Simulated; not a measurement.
Is this Cd5Se2S3 stable against decomposition?

Method: DFT PBE, scalar-relativistic, plane waves, PAW. All cells share a 420 eV cutoff and Γ-centred k meshes spaced at most about 0.3 Å⁻¹ (2π included). No spin polarisation.

Energies over the elements count from the elements' standard structures at the same level, with no fitted energy shifts.

Temperature and zero-point effects are left out. The reference forms of S and Se are held partly by dispersion forces, which this level lacks.

The competitors are the elements and 6 reference phases of this chemical system (from databases or known types: Cd2S, Cd2SeS, CdS, CdS2, CdSe, CdSe2), relaxed at the same level; other known phases may be missing.

The candidate was reached from: Se and S ordered on zinc blende sites.

```cif
data_structure
_symmetry_space_group_name_H-M 'I-4m2'
_symmetry_Int_Tables_number 119
_cell_length_a 4.2676
_cell_length_b 4.2676
_cell_length_c 30.1460
_cell_angle_alpha 90.000
_cell_angle_beta 90.000
_cell_angle_gamma 90.000
_cell_volume 549.03
loop_
_atom_site_label
_atom_site_type_symbol
_atom_site_symmetry_multiplicity
_atom_site_Wyckoff_symbol
_atom_site_fract_x
_atom_site_fract_y
_atom_site_fract_z
_atom_site_occupancy
Cd1 Cd 4 e 0.50000 0.50000 0.09596 1
Cd2 Cd 4 e 0.00000 0.00000 0.20187 1
Cd3 Cd 2 a 0.00000 0.00000 0.00000 1
Se1 Se 4 f 0.00000 0.50000 0.35108 1
S1 S 2 d 0.50000 0.00000 0.25000 1
S2 S 4 f 0.50000 0.00000 0.45209 1
```

**Question.** Where does it stand against these competitors?

**Answer.** Not stable. Its formation energy is -0.643 eV/atom. The lowest competing mixture at this composition is this:

```json
{"phase": "CdS", "space group": "P6_3mc (No. 186)", "source": "COD", "share of atoms": "0.6000", "ΔE_f (eV/atom)": "-0.660"}
{"phase": "CdSe", "space group": "F-43m (No. 216)", "source": "Materials Project", "share of atoms": "0.4000", "ΔE_f (eV/atom)": "-0.633"}
```

The mixture lies at -0.649 eV/atom, and the candidate lies 6 meV/atom above it. The candidate matches no cell in the subsets of the Crystallography Open Database and the Materials Project at hand. Such a margin is small enough for a metastable phase. Whether it is a true minimum wasn't tested by phonons.
